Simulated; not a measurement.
## Notes on SrPb₃

```
CELL_PARAMETERS angstrom
4.85532 0.00000 0.00000
0.00000 4.85532 0.00000
0.00000 0.00000 4.85532
ATOMIC_POSITIONS crystal
Sr 0.00000 0.00000 0.00000
Pb 0.00000 0.50000 0.50000
Pb 0.50000 0.00000 0.50000
Pb 0.50000 0.50000 0.00000
```

Single point with PBE, no spin polarisation. Cutoff 420 eV, PAW datasets, 7×7×7 Γ-centred k mesh, fermi-dirac filling (width 0.1 eV).

**Question.** What is the formation energy?

**Answer.** -0.29 eV an atom against the elements' usual phases (free molecules for gases, crystals otherwise, with no correction for O₂ or N₂), so it is bound against them; other compounds may still compete. Relaxing would lower it.

**Question.** Give the Bader charges.

**Answer.** Bader charges in e: Sr +1.18, Pb -0.39. In the mean Sr gives up most and Pb takes most.

**Question.** What does the stress say?

**Answer.** The pressure is 5.5 GPa (compression positive), so with the atoms held at these fractions the cell would first expand.

**Question.** Are the atoms at rest?

**Answer.** The forces vanish by the symmetry of the sites.

**Question.** Metal or insulator?

**Answer.** It is a metal, with about 0.93 states/eV a cell as the mean within 0.25 eV of the Fermi level, mostly Pb p (80 %).

Origin: a known structure type with other elements, at an estimated volume, so it need not be a known compound.

The run behind this (4 atoms in its input) took 15 s on one thread (processor not recorded). Command: `dft run input.yaml --threads 1 --pin off --max-ram 2560MiB --backend cpu --events-out ev --progress --plain --runs-dir out`. The program was a development build.
